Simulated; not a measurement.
All numbers below come from DFT PBE, scalar-relativistic, plane waves, PAW. All cells share a 420 eV cutoff and Γ-centred k meshes spaced at most about 0.3 Å⁻¹ (about 0.25 or finer for metals, 2π included). No spin polarisation in the final relaxations.

These are static total energies at zero pressure. All come from trial cells, and lower structures may exist.

**Question.** These unrelaxed guesses for Ga2P3 are each relaxed within their symmetry. Order them by the energy at which they end, lowest first.
A.

```xyz
5
Lattice="4.6222 0.0000 0.0000 0.0000 4.6222 0.0000 0.0000 0.0000 4.6222" Properties=species:S:1:pos:R:3 pbc="T T T"
Ga    0.0000    0.0000    0.0000
Ga    2.3111    2.3111    2.3111
P     0.0000    2.3111    2.3111
P     2.3111    0.0000    2.3111
P     2.3111    2.3111    0.0000
```

B.

```xyz
10
Lattice="3.0455 1.7583 5.5596 -3.0455 1.7583 5.5596 0.0000 -3.5167 5.5596" Properties=species:S:1:pos:R:3 pbc="T T T"
Ga    0.0000    0.0000   14.0070
Ga    0.0000    0.0000   11.0113
Ga    0.0000    0.0000    5.6676
Ga    0.0000    0.0000    2.6718
P    -2.0642    0.0585    9.7293
P     0.9814   -1.8169    9.7293
P     1.0828    1.7583    9.7293
P    -1.0828   -1.7583    6.9495
P    -0.9814    1.8169    6.9495
P     2.0642   -0.0585    6.9495
```

C.

```xyz
5
Lattice="4.5069 0.0000 0.0000 -2.2535 3.9031 0.0000 0.0000 0.0000 5.5587" Properties=species:S:1:pos:R:3 pbc="T T T"
Ga    0.0000    2.6021    0.9234
Ga    2.2535    1.3010    4.6353
P     0.0000    0.0000    0.0000
P     0.0000    2.6021    3.5955
P     2.2535    1.3010    1.9632
```

D.

```xyz
5
Lattice="3.5608 0.0000 0.0000 0.0000 3.5608 0.0000 0.0000 0.0000 6.5984" Properties=species:S:1:pos:R:3 pbc="T T T"
Ga    1.7804    0.0000    1.6892
Ga    0.0000    1.7804    4.9092
P     0.0000    0.0000    0.0000
P     1.7804    0.0000    4.1676
P     0.0000    1.7804    2.4307
```

**Answer.** C (ends in P-3m1, 0 meV/atom), D (ends in P-4m2, 63 meV/atom), B (ends in R-3c, 108 meV/atom), A (ends in Pm-3m, 0.75 eV/atom). Even the lowest end lies +0.09 eV/atom against the elements.

In P-3m1, P-4m2, Pm-3m an odd number of electrons in the primitive cell allows no gap without spin; a larger cell or a magnetic state could open one. A magnetic state wasn't ruled out in cells without spin, among them P-3m1, P-4m2, Pm-3m. Cells relaxed within their symmetry can be saddle points. Some structure types and database cells were kept out of the candidates from the start, so a known form may be missing.

Run times: 4 of the runs behind this (PBE cell relaxation; inputs of 5 to 10 atoms) needed 54 s to 27 min of wall time each, on one thread of AMD EPYC (Zen 3). Launch command: `dft run input.yaml --threads 1 --pin off --max-ram 2560MiB --backend cpu --events-out ev --progress --plain --runs-dir out`. The hosts were shared with other jobs. The program was a development build.
